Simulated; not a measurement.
# VAu4: the cost of one run

Computed with an electronic-structure code (DFT PBE, scalar-relativistic, plane waves, PAW, unless a step's input says otherwise).

These runs use a low cutoff (300 eV) and a coarse mesh on purpose, to show what cheap settings give: their numbers aren't properties of the material.

## (1) The starting structure

The structure is tetragonal, space group I4/m (No. 87). The conventional cell has a = 6.506 Å, b = 6.506 Å, c = 4.041 Å, α = 90.00°, β = 90.00°, γ = 90.00°. V (site symmetry 4/m) is surrounded by 12 Au at 2.86 to 2.91 Å. Au (site symmetry m) is surrounded by 9 Au at 2.84 to 3.00 Å and 3 V at 2.86 to 2.91 Å.

Coordinates:

```cif
data_structure
_symmetry_space_group_name_H-M 'P 1'
_symmetry_Int_Tables_number 1
_cell_length_a 5.0246
_cell_length_b 5.0246
_cell_length_c 5.0246
_cell_angle_alpha 99.307
_cell_angle_beta 99.307
_cell_angle_gamma 132.575
_cell_volume 85.53
loop_
_atom_site_label
_atom_site_type_symbol
_atom_site_fract_x
_atom_site_fract_y
_atom_site_fract_z
_atom_site_occupancy
V1 V 0.00000 0.00000 0.00000 1
Au1 Au 0.60335 0.20585 0.80919 1
Au2 Au 0.39665 0.79415 0.19081 1
Au3 Au 0.20585 0.39665 0.60250 1
Au4 Au 0.79415 0.60335 0.39750 1
```

An earlier run at PBE left this cell at 17.106 Å³/atom and 0.02 GPa (6×6×6 mesh).

Volume factors to run: 0.980, 1.020, 0.960, 1.040.

## (2) Scaling the volume by 0.980

input.yaml

```yaml
crystal:
  lattice:
    - [-3.2311473807, 3.2311473807, 2.0070791493]
    - [3.2311473807, -3.2311473807, 2.0070791493]
    - [3.2311473807, 3.2311473807, -2.0070791493]
  atoms:
    - { symbol: V, position: [0.0, 0.0, 0.0], spin: 1.96 }
    - { symbol: Au, position: [0.6033465397, 0.2058477897, 0.8091943294] }
    - { symbol: Au, position: [0.3966534603, 0.7941522103, 0.1908056706] }
    - { symbol: Au, position: [0.2058477897, 0.3966534603, 0.60250125] }
    - { symbol: Au, position: [0.7941522103, 0.6033465397, 0.39749875] }
basis:
  ecutwfc: 300
  ecutrho_ratio: 4
kpoints:
  mp_grid: { grid: [6, 6, 6] }
hamiltonian:
  xc: pbe
scf:
  occupations: { method: gaussian, width: 0.05 }
output:
  forces: true
  stress: true
  eigenvalues: true
  populations: true
magnetization:
  spin_polarized: true
relax:
  f_tol: 0.01
  max_steps: 40
  cell: { stress_tol: 0.1, fix: [volume] }
```

The run is started by

```bash
dft run input.yaml --threads 1 --pin off --max-ram 2560MiB --backend cpu --events-out ev --progress --plain --runs-dir out
```

Q: Estimate wall time and peak memory on 1 thread of AMD EPYC 7R43 (Zen 3), shared host.

About 75 s, with a peak of 0.52 GiB.
